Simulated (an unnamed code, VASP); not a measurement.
# Two plane-wave programs on Cr

```
Cr
1.0
    -1.42432    1.42432    1.42432
     1.42432   -1.42432    1.42432
     1.42432    1.42432   -1.42432
Cr
1
Direct
  0.00000 0.00000 0.00000
```

Alike in both runs: task single point; functional PBE; k mesh 15 × 15 × 15; occupations fermi-dirac, width 0.2 eV; no spin polarisation.

```csv
,VASP,unnamed code
version,VASP 6.6.1,unnamed code
potentials or method,"VASP PAW PBE potentials, release 64 (Cr_pv)","plane waves (420 eV) with PAW, scalar-relativistic"
plane-wave cutoff (eV),520,420
valence electrons in the cell,12,14
```

VASP gave:

| Property | Result |
| --- | --- |
| pressure (GPa) | 0.2 |

Q: Estimate the unnamed code's values.

A: Pressure (GPa): 0.7.

The two sets of potentials don't hold the same shells in valence.

Caveats: the run has no spin polarisation. Spin polarisation is off, so any magnetic state and its effect on volume and gap are missing.

Time and hardware:

|  | VASP | unnamed code |
| --- | --- | --- |
| wall time | not given | 1.8 s |
| run on | 1 core | 1 thread |
| processor | Intel Xeon 6975P-C | Intel Xeon Platinum 8259CL (Skylake/Cascade Lake) |
| launch command | `mpirun -np 1 vasp_std > vasp.out` | `dft run input.yaml --threads 1 --pin off --max-ram 3584MiB --backend cpu --events-out ev --progress --plain --runs-dir out` |

Each time is that of a single run on a host shared with other jobs, which can slow it. A run may also have computed things that aren't shown. The unnamed code was a development build. These times show the scale of the cost.
